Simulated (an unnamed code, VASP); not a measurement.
**One calculation of WS2, two programs**

```
W S
1.0
     6.36000    0.00000    0.00000
    -3.18000    5.50792    0.00000
     0.00000    0.00000   14.15000
W S
4 8
Direct
  0.00000 0.00000 0.18198
  0.00000 0.50000 0.18198
  0.50000 0.00000 0.18198
  0.50000 0.50000 0.18198
  0.33333 0.16667 0.29281
  0.33333 0.16667 0.07115
  0.33333 0.66667 0.29281
  0.33333 0.66667 0.07115
  0.83333 0.16667 0.29281
  0.83333 0.16667 0.07115
  0.83333 0.66667 0.29281
  0.83333 0.66667 0.07115
```

Alike in both runs: functional PBE; k mesh 2 × 2 × 1; occupations fermi-dirac, width 0.05 eV; no spin polarisation.

The unnamed code relaxed the structure, and its values are those at the end. VASP's run is a single point on that final structure, the one shown.

|  | VASP | unnamed code |
| --- | --- | --- |
| version | VASP 6.6.1 | unnamed code |
| potentials or method | VASP PAW PBE potentials, release 64 (W_sv, S) | scalar-relativistic, plane waves, PAW |
| plane-wave cutoff (eV) | 520 | 420 |
| valence electrons in the cell | 104 | 104 |

|  | VASP | unnamed code | unnamed code less VASP |
| --- | --- | --- | --- |
| gap on the k mesh at the Fermi level (eV) | 2.37 | 2.37 | -0.007 |
| rms of the force components (eV/Å) | 0.025 | 0.024 | -0.0013 |

With one functional, cell and mesh, what is left measures potentials, basis and numerics. The unnamed code warned: «xc_potential_rough_in_thin_density».

Caveats: the k mesh is coarse (spacing up to 0.57 Å⁻¹), so the values aren't converged; spin-orbit coupling is left out, which moves the levels of the heavy elements.

Time and hardware:

- unnamed code: 3.5 s of wall time on 1 thread of an AMD EPYC 9R45 (Zen 5), started by `dft run input.yaml --threads 1 --pin off --max-ram 3072MiB --backend cpu --events-out ev --progress --plain --runs-dir out`.

Each time is that of a single run on a shared host, so it is rough. The unnamed code's time covers its whole relaxation, of 2 steps. The unnamed code was a development build.
